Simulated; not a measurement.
**YbO (WC type): a single-point run**

Wanted: a converged single-point run for YbO (WC type), and a check of what comes out. The structure is shown as the input types it.

Method: DFT PBEsol, scalar-relativistic, plane waves, PAW.

## Step 1: Starting point

It takes space group P-6m2 (No. 187, hexagonal). The conventional cell has a = 3.248 Å, b = 3.248 Å, c = 2.985 Å, α = 90.00°, β = 90.00°, γ = 120.00°. Yb (site symmetry -6m2) is surrounded by 6 O at 2.40 Å. Around O (site symmetry -6m2) lie 6 Yb at 2.40 Å.

Structure file:

```cif
data_structure
_symmetry_space_group_name_H-M 'P 1'
_symmetry_Int_Tables_number 1
_cell_length_a 3.2480
_cell_length_b 3.2480
_cell_length_c 2.9848
_cell_angle_alpha 90.000
_cell_angle_beta 90.000
_cell_angle_gamma 120.000
_cell_volume 27.27
loop_
_atom_site_label
_atom_site_type_symbol
_atom_site_fract_x
_atom_site_fract_y
_atom_site_fract_z
_atom_site_occupancy
Yb1 Yb 0.00000 0.00000 0.00000 1
O1 O 0.66667 0.33333 0.50000 1
```

## Step 2: Running it

Input file input.yaml:

```yaml
crystal:
  lattice:
    - [3.248003279487, -2.886746143997e-11, 0.0]
    - [-1.624001639719, 2.812853351626, 0.0]
    - [0.0, 0.0, 2.9847533672]
  atoms:
    - { symbol: Yb, position: [-3.700743415525e-17, 0.0, 0.0] }
    - { symbol: O, position: [0.6666666666667, 0.3333333333333, 0.5] }
basis:
  ecutwfc: 420
  ecutrho_ratio: 4
kpoints:
  mp_grid: { grid: [12, 12, 10] }
hamiltonian:
  xc: pbesol
scf:
  occupations: { method: gaussian, width: 0.05 }
  max_iter: 60
output:
  forces: true
  stress: true
magnetization:
  spin_polarized: true
  initial_magnetization: 40
```

Started as:

```bash
> dft run input.yaml --threads 4 --pin off --max-ram 4096MiB --backend cpu --events-out ev --progress --plain --runs-dir out
```

Q: Will this input give a usable result? If not, why, and what should change?

This run ends as converged, with warnings (given moment on shells, seeded moment not kept). Its log warns: «where an SCF of this run starts from atoms to list the orders of its open shells, Yb (site 0, from 0) starts with 0.44 μB on its 4f shell and 0.44 μB on its 5d shell ...»

Look at the input: magnetization.spin_polarized is true; magnetization.initial_magnetization is 40. What could go wrong: unrealistic starting moment. The run ends with a total moment of 0.00 μB. It still converged here, which does not make the setting sound.

Run again and compare: delete magnetization.spin_polarized and magnetization.initial_magnetization (the default then holds).

Run times: of two timed runs behind this (inputs of 2 atoms), the shorter needed 9 s of wall time and the longer 20 s, on 4 threads (processor not recorded). Of these: PBEsol single point, 9 s. The program was a development build.
